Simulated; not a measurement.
**A bilayer of two AlN sheets of the honeycomb type: a line through a two-coordinate scan**

Aim: follow the energy of a bilayer of two AlN sheets of the honeycomb type (4 atoms in the cell) along one coordinate, distance between the facing planes of atoms, with the other held at slide of the upper layer along the first surface vector, from Al3 above Al1 = 0.00 Å.

Method: DFT PBE+D3(BJ), scalar-relativistic, plane waves, PAW.

**1. The starting structure**

The structure is hexagonal, space group P-6m2 (No. 187). Conventional cell: a = 3.121 Å, b = 3.121 Å, c = 17.500 Å, α = 90.00°, β = 90.00°, γ = 120.00°. Al (site symmetry 3m) is surrounded by 3 N at 1.80 Å. Around N (site symmetry 3m) lie 3 Al at 1.80 Å.

Structure file:

```
Al N
1.0
     3.12143    0.00000    0.00000
    -1.56072    2.70324    0.00000
     0.00000    0.00000   17.50000
Al N
2 2
Cartesian
  0.0000 1.8022 4.5000
  0.0000 1.8022 8.0000
  1.5607 0.9011 4.5000
  1.5607 0.9011 8.0000
```

This is the start of the line's first point, built on a substrate relaxed beforehand with the same method.

**2. The scan**

Atoms count from 1 in the order of the input.

The upper layer of a bilayer is slid along a line and lifted, both layers rigid.

- slide of the upper layer along the first surface vector, from Al3 above Al1: 6 values from 0.00 to 2.60 Å, periodic
- distance between the facing planes of atoms: 6 values from 3.50 to 5.30 Å

Nothing else is relaxed. Energies count from the two layers apart. Points are written as (first, second).

**3. The run at (0.00 Å, 3.50 Å)**

A dipole layer in the vacuum cancels the field that periodic copies would set up if the slab's two faces differ.

input.yaml reads:

```yaml
crystal:
  lattice:
    - [3.1214342214, 0.0, 0.0]
    - [-1.5607171107, 2.703241332, 0.0]
    - [0.0, 0.0, 17.5]
  atoms:
    - { symbol: Al, position: [0.3333333333, 0.6666666667, 0.2571428571] }
    - { symbol: "N", position: [0.6666666667, 0.3333333333, 0.2571428571] }
    - { symbol: Al, position: [0.3333333333, 0.6666666667, 0.4571428571] }
    - { symbol: "N", position: [0.6666666667, 0.3333333333, 0.4571428571] }
basis:
  ecutwfc: 420
kpoints:
  mp_grid: { grid: [9, 9, 1] }
hamiltonian:
  xc: pbe
  dispersion: d3bj
scf:
  occupations: { method: gaussian, width: 0.05 }
output:
  forces: true
  eigenvalues: true
efield:
  axis: 3
  dipole_correction: true
  ramp_width: 0.04
```

Started as:

```sh
$ dft run input.yaml --threads 4 --pin off --max-ram 12288MiB --backend cpu --events-out ev --progress --plain --runs-dir out
```

Standard output, cut to the lines that bear on the results:

```text
Warning: RAYON_NUM_THREADS=4 ignored (pool sized by the plan → 4); use --threads N
[...]
Pseudopotentials: kind: paw
Pseudopotential: Al, paw, valence charge 3, recommended cutoff 420 eV (normal), Al.paw
Pseudopotential: N, paw, valence charge 5, recommended cutoff 420 eV (normal), N.paw
Functional definition: PBE
[...]
Crystal: 4 atoms, lattice volume = 147.665 Å³
Basis set: ecut = 420 eV, 2855 PW (Γ), exchange–correlation on 48×48×240 points (8 copies of the dense FFT grid, shifted against one another)
Bands: 12, of which v1, the nominal top of the filled ones, is band 8 counted from 1 (7 counted from 0)
Symmetry: 6 space group operations
k-points: 12 of 81 (time reversal used)
[...]
SCF iter   1: F=—  HF=-1846.907601 eV  |F-HF|=—  |Δ(HF+E_count)|=         —  Δρ=1.74e-3  dr2=1.56e-2  ethr=1.77e-3  p=0.000 e·Å  D=1.16e-7 V/Å  ΔV_dip=-0.00 eV  dr2_dipole=2.19e-8  V_vac-E_F(+/−)=3.75/3.75 eV  ⟨swp⟩=7.4  Hψ=1120  notcnv=0
[...]
SCF iter   8: F=-1846.906742 eV  HF=-1846.906742 eV  |F-HF|=2.81e-9  |Δ(HF+E_count)|=   7.53e-8  Δρ=1.53e-6  dr2=7.28e-9  ethr=6.25e-10  p=0.000 e·Å  D=2.46e-6 V/Å  ΔV_dip=-0.00 eV  dr2_dipole=4.29e-11  V_vac-E_F(+/−)=3.96/3.96 eV  ⟨swp⟩=3.4  Hψ=613  notcnv=0
[...]
SCF converged after 8 iterations
Free energy (F): -1846.906742 eV
[...]
E sigma→0 (E₀):  -1846.906742 eV
Fermi energy:    -0.432277 eV
Dipole field:    D = -0.000008 V/Å  (p = -0.000006 e·Å, saw-weighted, corrected)
Work function:   Φ+ = 3.9556 eV   Φ− = 3.9555 eV
Levels:          The Fermi level and band energies are counted from a zero that moves with the ramp; work functions are not
[...]
--- Forces (eV/Å), atoms counted from 1 ---
  atom   1  Al     0.00000000     0.00000000    -0.07675572
  atom   2  N      0.00000000     0.00000000    -0.13334266
  atom   3  Al     0.00000000     0.00000000     0.07674396
  atom   4  N      0.00000000     0.00000000     0.13336979
[...]
--- Band table (eV; the first three rows and the last of 12) ---
  k-point 0: bands = ["-15.6212", "-15.4631", "-4.7965", "-3.4562", "-2.5855", "-2.5855", "-2.5387", "-2.5387", "0.6482", "2.1880", "3.2142", "4.2096"]
[...]
```

It took 1.6 s on 4 threads of Arm Neoverse N1, shared host; peak memory 0.36 GiB.

This gives gap on the mesh 2.16 eV; ionisation potential 5.04 eV; electron affinity 2.88 eV.

Energy on the map's scale: −8.3 meV/Å².

**4. The run at (0.00 Å, 3.77 Å)**

input.yaml: that of step 3 with these lines changed.

```diff
@@ -8,4 +8,4 @@
     - { symbol: "N", position: [0.6666666667, 0.3333333333, 0.2571428571] }
-    - { symbol: Al, position: [0.3333333333, 0.6666666667, 0.4571428571] }
-    - { symbol: "N", position: [0.6666666667, 0.3333333333, 0.4571428571] }
+    - { symbol: Al, position: [0.3333333333, 0.6666666667, 0.4725714286] }
+    - { symbol: "N", position: [0.6666666667, 0.3333333333, 0.4725714286] }
 basis:
```

Started as:

```sh
$ dft run input.yaml --threads 4 --pin off --max-ram 12288MiB --backend cpu --events-out ev --progress --plain --runs-dir out
```

Standard output:

```text
[... 32 lines left out ...]
SCF 1 converged in 7 iterations: F = -1846.938768 eV  dr2 = 4.33e-8
SCF converged after 7 iterations
Free energy (F): -1846.938768 eV
Harris-Foulkes:  -1846.938768 eV  (|F-HF|=3.57e-8)
Internal energy: -1846.938768 eV  (E = F + TS)
E sigma→0 (E₀):  -1846.938768 eV
Fermi energy:    -0.473353 eV
Dipole field:    D = 0.000137 V/Å  (p = 0.000112 e·Å, saw-weighted, corrected)
Work function:   Φ+ = 3.9855 eV   Φ− = 3.9879 eV
Levels:          The Fermi level and band energies are counted from a zero that moves with the ramp; work functions are not
--- Per-component energies (eV) ---
  E_band       = -104.922283
  E_kinetic    = 311.985962
  E_local      = -3686.455489  (includes V_loc(G=0)·N_el)
  E_nonlocal   = 112.123520
  E_hartree    = 1707.616276
  E_xc         = -200.313433
  E_vxc        = -211.190356  (∫ρ·V_xc dr)
  E_paw        = -1190.433181  (= ΣΔE_a)
  E_vpaw       = -46.614712  (= ΣTr[D̂ρ^β])
  E_aug_tail   = 0.000189  (compensation charges beyond the density's cutoff)
  E_efield     = 0.000000  (sawtooth field / dipole correction)
  E_vefield    = 0.000000  (∫n·V_field dr)
  E_ewald      = 1099.051681
  E_disp       = -0.514294  (pairwise vdW)
  E_smearing   = -0.000000  (= −TS)
  E_closure    = -0.000000  (closes the sum)
  Σ components = -1846.938768   (vs F -1846.938768, Δ=0.00e0)
--- Forces (eV/Å), atoms counted from 1 ---
  atom   1  Al     0.00000000     0.00000000     0.01346659
  atom   2  N      0.00000000     0.00000000    -0.06223498
  atom   3  Al     0.00000000     0.00000000    -0.01327965
  atom   4  N      0.00000000     0.00000000     0.06171704
  max |Σ_I F_I| component: 3.31e-4 eV/Å
--- Band table (eV; the first three rows and the last of 12) ---
  k-point 0: bands = ["-15.5670", "-15.4761", "-4.6100", "-3.6058", "-2.5555", "-2.5555", "-2.5318", "-2.5318", "0.6631", "2.0660", "3.1947", "4.1561"]
  k-point 1: bands = ["-15.4337", "-15.3457", "-4.4359", "-3.4759", "-3.2203", "-3.1162", "-2.6536", "-2.6269", "1.1414", "2.4138", "3.4129", "4.5337"]
  k-point 2: bands = ["-15.0674", "-14.9878", "-4.5860", "-4.4339", "-3.8786", "-3.0009", "-2.8871", "-2.8538", "2.0643", "3.1294", "3.8189", "4.8994"]
  k-point 11: bands = ["-13.9601", "-13.9138", "-5.7553", "-5.5844", "-5.4985", "-5.3851", "-2.0446", "-1.6105", "3.1568", "4.9118", "5.6173", "5.8655"]
```

Run time: 1.5 s. Hardware: 4 threads of Arm Neoverse N1, shared host; peak memory 0.36 GiB.

This gives gap on the mesh 2.27 eV; ionisation potential 5.12 eV; electron affinity 2.85 eV.

On the map this point reads −12.1 meV/Å².

**5. Grid point (0.00 Å, 4.02 Å)**

input.yaml: that of step 4 with these lines changed.

```diff
@@ -8,4 +8,4 @@
     - { symbol: "N", position: [0.6666666667, 0.3333333333, 0.2571428571] }
-    - { symbol: Al, position: [0.3333333333, 0.6666666667, 0.4725714286] }
-    - { symbol: "N", position: [0.6666666667, 0.3333333333, 0.4725714286] }
+    - { symbol: Al, position: [0.3333333333, 0.6666666667, 0.4868571429] }
+    - { symbol: "N", position: [0.6666666667, 0.3333333333, 0.4868571429] }
 basis:
```

Started as:

```sh
$ dft run input.yaml --threads 4 --pin off --max-ram 12288MiB --backend cpu --events-out ev --progress --plain --runs-dir out
```

Standard output, cut to the lines that bear on the results:

```text
[...]
SCF converged after 7 iterations
Free energy (F): -1846.941444 eV
[...]
E sigma→0 (E₀):  -1846.941444 eV
Fermi energy:    -0.496409 eV
Dipole field:    D = 0.000067 V/Å  (p = 0.000054 e·Å, saw-weighted, corrected)
Work function:   Φ+ = 4.0046 eV   Φ− = 4.0057 eV
Levels:          The Fermi level and band energies are counted from a zero that moves with the ramp; work functions are not
[...]
--- Forces (eV/Å), atoms counted from 1 ---
  atom   1  Al     0.00000000     0.00000000     0.04535979
  atom   2  N      0.00000000    -0.00000000    -0.02740890
  atom   3  Al     0.00000000     0.00000000    -0.04527755
  atom   4  N     -0.00000000     0.00000000     0.02715238
[...]
--- Band table (eV; the first three rows and the last of 12) ---
  k-point 0: bands = ["-15.5387", "-15.4845", "-4.4757", "-3.7157", "-2.5409", "-2.5409", "-2.5281", "-2.5281", "0.6797", "1.9602", "3.1729", "4.1135"]
[...]
```

Run time: 1.4 s. Hardware: 4 threads of Arm Neoverse N1, shared host; peak memory 0.36 GiB.

From the log: gap on the mesh 2.35 eV; ionisation potential 5.18 eV; electron affinity 2.83 eV.

That is −12.4 meV/Å² from the zero.

**6. The run at (0.00 Å, 4.30 Å)**

input.yaml: that of step 5 with these lines changed.

```diff
@@ -8,4 +8,4 @@
     - { symbol: "N", position: [0.6666666667, 0.3333333333, 0.2571428571] }
-    - { symbol: Al, position: [0.3333333333, 0.6666666667, 0.4868571429] }
-    - { symbol: "N", position: [0.6666666667, 0.3333333333, 0.4868571429] }
+    - { symbol: Al, position: [0.3333333333, 0.6666666667, 0.5028571429] }
+    - { symbol: "N", position: [0.6666666667, 0.3333333333, 0.5028571429] }
 basis:
```

Started as:

```sh
$ dft run input.yaml --threads 4 --pin off --max-ram 12288MiB --backend cpu --events-out ev --progress --plain --runs-dir out
```

Standard output, cut to the lines that bear on the results:

```text
[...]
SCF converged after 8 iterations
Free energy (F): -1846.931793 eV
[...]
E sigma→0 (E₀):  -1846.931793 eV
Fermi energy:    -0.508595 eV
Dipole field:    D = -0.000030 V/Å  (p = -0.000025 e·Å, saw-weighted, corrected)
Work function:   Φ+ = 4.0158 eV   Φ− = 4.0152 eV
Levels:          The Fermi level and band energies are counted from a zero that moves with the ramp; work functions are not
[...]
--- Forces (eV/Å), atoms counted from 1 ---
  atom   1  Al     0.00000000     0.00000000     0.05302226
  atom   2  N      0.00000000     0.00000000    -0.00777591
  atom   3  Al     0.00000000     0.00000000    -0.05305386
  atom   4  N      0.00000000     0.00000000     0.00790230
[...]
--- Band table (eV; the first three rows and the last of 12) ---
  k-point 0: bands = ["-15.5208", "-15.4906", "-4.3620", "-3.8107", "-2.5320", "-2.5320", "-2.5256", "-2.5256", "0.7039", "1.8514", "3.1453", "4.0748"]
[...]
```

It took 1.6 s on 4 threads of Arm Neoverse N1, shared host; peak memory 0.36 GiB.

From the log: gap on the mesh 2.43 eV; ionisation potential 5.23 eV; electron affinity 2.80 eV.

On the map this point reads −11.3 meV/Å².

**7. Point (0.00 Å, 4.70 Å)**

input.yaml: that of step 6 with these lines changed.

```diff
@@ -8,4 +8,4 @@
     - { symbol: "N", position: [0.6666666667, 0.3333333333, 0.2571428571] }
-    - { symbol: Al, position: [0.3333333333, 0.6666666667, 0.5028571429] }
-    - { symbol: "N", position: [0.6666666667, 0.3333333333, 0.5028571429] }
+    - { symbol: Al, position: [0.3333333333, 0.6666666667, 0.5257142857] }
+    - { symbol: "N", position: [0.6666666667, 0.3333333333, 0.5257142857] }
 basis:
```

Started as:

```sh
$ dft run input.yaml --threads 4 --pin off --max-ram 12288MiB --backend cpu --events-out ev --progress --plain --runs-dir out
```

Standard output, cut to the lines that bear on the results:

```text
Warning: RAYON_NUM_THREADS=4 ignored (pool sized by the plan → 4); use --threads N
[...]
[... 4 set-up lines as earlier in the session ...]
[...]
Crystal: 4 atoms, lattice volume = 147.665 Å³
Basis set: ecut = 420 eV, 2855 PW (Γ), exchange–correlation on 48×48×240 points (8 copies of the dense FFT grid, shifted against one another)
Bands: 12, of which v1, the nominal top of the filled ones, is band 8 counted from 1 (7 counted from 0)
[... 1 set-up line as earlier in the session ...]
k-points: 12 of 81 (time reversal used)
[...]
SCF converged after 8 iterations
Free energy (F): -1846.912240 eV
[...]
E sigma→0 (E₀):  -1846.912240 eV
Fermi energy:    -0.508611 eV
Dipole field:    D = -0.000014 V/Å  (p = -0.000012 e·Å, saw-weighted, corrected)
Work function:   Φ+ = 4.0156 eV   Φ− = 4.0154 eV
Levels:          The Fermi level and band energies are counted from a zero that moves with the ramp; work functions are not
[...]
--- Forces (eV/Å), atoms counted from 1 ---
  atom   1  Al     0.00000000     0.00000000     0.04573193
  atom   2  N      0.00000000     0.00000000     0.00303335
  atom   3  Al     0.00000000     0.00000000    -0.04574584
  atom   4  N      0.00000000     0.00000000    -0.00297382
[...]
--- Band table (eV; the first three rows and the last of 12) ---
  k-point 0: bands = ["-15.5080", "-15.4949", "-4.2502", "-3.9068", "-2.5256", "-2.5256", "-2.5235", "-2.5235", "0.7456", "1.7150", "3.1043", "4.0324"]
[...]
```

Run time: 1.5 s. Hardware: 4 threads of Arm Neoverse N1, shared host; peak memory 0.36 GiB.

This gives gap on the mesh 2.51 eV; ionisation potential 5.27 eV; electron affinity 2.76 eV.

That is −9.0 meV/Å² from the zero.

**8. The run at (0.00 Å, 5.30 Å)**

input.yaml: that of step 7 with these lines changed.

```diff
@@ -8,4 +8,4 @@
     - { symbol: "N", position: [0.6666666667, 0.3333333333, 0.2571428571] }
-    - { symbol: Al, position: [0.3333333333, 0.6666666667, 0.5257142857] }
-    - { symbol: "N", position: [0.6666666667, 0.3333333333, 0.5257142857] }
+    - { symbol: Al, position: [0.3333333333, 0.6666666667, 0.56] }
+    - { symbol: "N", position: [0.6666666667, 0.3333333333, 0.56] }
 basis:
```

Started as:

```sh
$ dft run input.yaml --threads 4 --pin off --max-ram 12288MiB --backend cpu --events-out ev --progress --plain --runs-dir out
```

Standard output:

```text
Warning: RAYON_NUM_THREADS=4 ignored (pool sized by the plan → 4); use --threads N
Engine: dft, aarch64-unknown-linux-gnu
[... 4 set-up lines as earlier in the session ...]
  parameter kappa = 0.804
  parameter beta = 0.06672455060314922
  exchange = pbe_x(kappa = kappa, mu = beta*pi^2/3)
  correlation = pbe_c(beta = beta)
Crystal: 4 atoms, lattice volume = 147.665 Å³
Basis set: ecut = 420 eV, 2855 PW (Γ), exchange–correlation on 48×48×240 points (8 copies of the dense FFT grid, shifted against one another)
Bands: 12, of which v1, the nominal top of the filled ones, is band 8 counted from 1 (7 counted from 0)
[... 1 set-up line as earlier in the session ...]
k-points: 12 of 81 (time reversal used)
Non-local potential: Al, projectors of the file, l = 0: 2, l = 1: 2, l = 2: 1
Non-local potential: N, projectors of the file, l = 0: 2, l = 1: 2, l = 2: 1
PAW form: soft (Blöchl's): semilocal exchange-correlation on the pseudo side does not see the compensation charge
PAW one-centre angular grid: Al, 110 points (default); XC on 64 Gauss nodes
PAW one-centre angular grid: N, 110 points (default); XC on 64 Gauss nodes
Initial density: superposition of atomic densities (neutral atoms: chi_scale 0, normalization atom), corrected by the library's trained network
Initial wavefunctions: pseudopotential atomic-orbital guess
Functional: x = pbe(κ = 0.804, μ = 0.2195149727645171), c = pbe(β = 0.06672455060314922)
SCF iter   1: F=—  HF=-1846.882203 eV  |F-HF|=—  |Δ(HF+E_count)|=         —  Δρ=1.24e-3  dr2=1.55e-3  ethr=1.77e-3  p=-0.000 e·Å  D=-2.08e-6 V/Å  ΔV_dip=0.00 eV  dr2_dipole=6.80e-9  V_vac-E_F(+/−)=3.88/3.88 eV  ⟨swp⟩=7.1  Hψ=1079  notcnv=0
efield: sawtooth ramp at fractional position 0.8886 (placed from the atoms, in the widest stretch of the axis that holds none; the zero of the levels goes with the place), width 0.0400; the density the first Hamiltonian is built on has a dipole p = -0.000 e·Å; the dipole correction subtracts the counter field D = -2.08e-6 V/Å, which shifts the + side's vacuum level by +0.00 eV against the − side's; the planar-averaged density in the ramp window peaks in size at 1.3e-4 e/Å³
preconditioner: auto → none  [insulator: Δε(μ)=2.602 eV  Ē_g=10.518 eV  σ=0.050 eV  W_gap=1.00  n_scr=10 (ndim 8)  ℏωp=12.2 eV  f_vac=0.502  D(μ)=0.00/eV (n_scr^D=0)  ε∞_Penn≈2.4]
SCF iter   2: F=—  HF=-1846.885427 eV  |F-HF|=—  |Δ(HF+E_count)|=   3.22e-3  Δρ=6.09e-4  dr2=3.97e-4  ethr=9.68e-6  p=0.000 e·Å  D=6.25e-5 V/Å  ΔV_dip=-0.00 eV  dr2_dipole=2.24e-8  V_vac-E_F(+/−)=3.95/3.95 eV  ⟨swp⟩=2.5  Hψ=399  notcnv=0
SCF iter   3: F=—  HF=-1846.887134 eV  |F-HF|=—  |Δ(HF+E_count)|=   1.71e-3  Δρ=2.45e-4  dr2=1.85e-4  ethr=2.48e-6  p=-0.000 e·Å  D=-2.70e-4 V/Å  ΔV_dip=0.00 eV  dr2_dipole=3.53e-7  V_vac-E_F(+/−)=3.98/3.97 eV  ⟨swp⟩=2.5  Hψ=283  notcnv=0
SCF iter   4: F=—  HF=-1846.887106 eV  |F-HF|=—  |Δ(HF+E_count)|=   2.86e-5  Δρ=4.39e-5  dr2=2.72e-6  ethr=1.16e-6  p=0.000 e·Å  D=3.32e-5 V/Å  ΔV_dip=-0.00 eV  dr2_dipole=5.20e-9  V_vac-E_F(+/−)=4.00/4.00 eV  ⟨swp⟩=2.1  Hψ=232  notcnv=0
SCF iter   5: F=—  HF=-1846.886881 eV  |F-HF|=—  |Δ(HF+E_count)|=   2.25e-4  Δρ=2.07e-5  dr2=5.99e-7  ethr=1.70e-8  p=-0.000 e·Å  D=-1.94e-5 V/Å  ΔV_dip=0.00 eV  dr2_dipole=1.95e-9  V_vac-E_F(+/−)=4.00/4.00 eV  ⟨swp⟩=2.0  Hψ=220  notcnv=0
SCF iter   6: F=—  HF=-1846.886881 eV  |F-HF|=—  |Δ(HF+E_count)|=   8.69e-7  Δρ=1.08e-5  dr2=3.51e-7  ethr=3.74e-9  p=0.000 e·Å  D=1.99e-5 V/Å  ΔV_dip=-0.00 eV  dr2_dipole=1.85e-9  V_vac-E_F(+/−)=4.00/4.00 eV  ⟨swp⟩=2.0  Hψ=216  notcnv=0
SCF iter   7: F=-1846.886882 eV  HF=-1846.886882 eV  |F-HF|=1.18e-9  |Δ(HF+E_count)|=   3.32e-8  Δρ=1.56e-6  dr2=5.14e-9  ethr=6.25e-10  p=-0.000 e·Å  D=-6.57e-7 V/Å  ΔV_dip=0.00 eV  dr2_dipole=1.04e-12  V_vac-E_F(+/−)=4.00/4.00 eV  ⟨swp⟩=4.6  Hψ=790  notcnv=0
SCF 1 converged in 7 iterations: F = -1846.886882 eV  dr2 = 5.14e-9
SCF converged after 7 iterations
Free energy (F): -1846.886882 eV
Harris-Foulkes:  -1846.886882 eV  (|F-HF|=1.18e-9)
Internal energy: -1846.886882 eV  (E = F + TS)
E sigma→0 (E₀):  -1846.886882 eV
Fermi energy:    -0.492712 eV
Dipole field:    D = 0.000001 V/Å  (p = 0.000001 e·Å, saw-weighted, corrected)
Work function:   Φ+ = 4.0005 eV   Φ− = 4.0005 eV
Levels:          The Fermi level and band energies are counted from a zero that moves with the ramp; work functions are not
--- Per-component energies (eV) ---
  E_band       = -104.529223
  E_kinetic    = 311.873432
  E_local      = -2675.094193  (includes V_loc(G=0)·N_el)
  E_nonlocal   = 112.064153
  E_hartree    = 1202.148926
  E_xc         = -200.232521
  E_vxc        = -211.056210  (∫ρ·V_xc dr)
  E_paw        = -1190.429647  (= ΣΔE_a)
  E_vpaw       = -46.611291  (= ΣTr[D̂ρ^β])
  E_aug_tail   = 0.000190  (compensation charges beyond the density's cutoff)
  E_efield     = 0.000000  (sawtooth field / dipole correction)
  E_vefield    = 0.000000  (∫n·V_field dr)
  E_ewald      = 593.200863
  E_disp       = -0.418085  (pairwise vdW)
  E_smearing   = -0.000000  (= −TS)
  E_closure    = -0.000000  (closes the sum)
  Σ components = -1846.886882   (vs F -1846.886882, Δ=0.00e0)
--- Forces (eV/Å), atoms counted from 1 ---
  atom   1  Al     0.00000000     0.00000000     0.02990113
  atom   2  N     -0.00000000    -0.00000000     0.00511405
  atom   3  Al     0.00000000     0.00000000    -0.02989781
  atom   4  N      0.00000000     0.00000000    -0.00512133
  max |Σ_I F_I| component: 3.97e-6 eV/Å
--- Band table (eV; the first three rows and the last of 12) ---
  k-point 0: bands = ["-15.5008", "-15.4971", "-4.1567", "-3.9907", "-2.5223", "-2.5223", "-2.5215", "-2.5215", "0.8070", "1.5506", "3.0367", "3.9908"]
  k-point 1: bands = ["-15.3690", "-15.3655", "-3.9853", "-3.8261", "-3.1688", "-3.1583", "-2.6187", "-2.6180", "1.2393", "1.9885", "3.2295", "4.2864"]
  k-point 2: bands = ["-15.0071", "-15.0040", "-4.4722", "-4.4596", "-3.4978", "-3.3595", "-2.8488", "-2.8480", "2.1381", "2.8669", "3.6721", "4.8674"]
  k-point 11: bands = ["-13.9173", "-13.9161", "-5.6418", "-5.6325", "-5.4205", "-5.4143", "-1.8313", "-1.7931", "4.0339", "4.4358", "6.0994", "6.2056"]
```

It took 1.5 s on 4 threads of Arm Neoverse N1, shared host; peak memory 0.36 GiB.

This gives gap on the mesh 2.60 eV; ionisation potential 5.30 eV; electron affinity 2.70 eV.

On the map this point reads −5.9 meV/Å².

**9. The line in numbers**

| distance between the facing planes of atoms (Å) | step | energy (meV/Å²) | slope (meV/Å² per Å) | band gap on the k-mesh (eV) | binding energy against the separate layers (meV/Å²) |
| --- | --- | --- | --- | --- | --- |
| 3.50 | 3 | −8.3 | −24.9 | 2.16 | −8.3 |
| 3.77 | 4 | −12.1 | −5.7 | 2.27 | −12.1 |
| 4.02 | 5 | −12.4 | 2.1 | 2.35 | −12.4 |
| 4.30 | 6 | −11.3 | 5.4 | 2.43 | −11.3 |
| 4.70 | 7 | −9.0 | 5.8 | 2.51 | −9.0 |
| 5.30 | 8 | −5.9 | 4.1 | 2.60 | −5.9 |

Energies count from the two layers apart. Slopes come from the forces and the stress, not from differences of energies.

What this shows: The lowest point of the line is at 4.02 Å, −12.4 meV/Å² from the zero. A fit to energies and slopes at the lowest point and its two neighbours puts the minimum at 3.929 Å, with a curvature of about 28 meV/Å² per Å². The highest point, at 5.30 Å, lies 6.5 meV/Å² above the lowest. This is one cut through a surface in two coordinates; the map's lowest point lies off it.
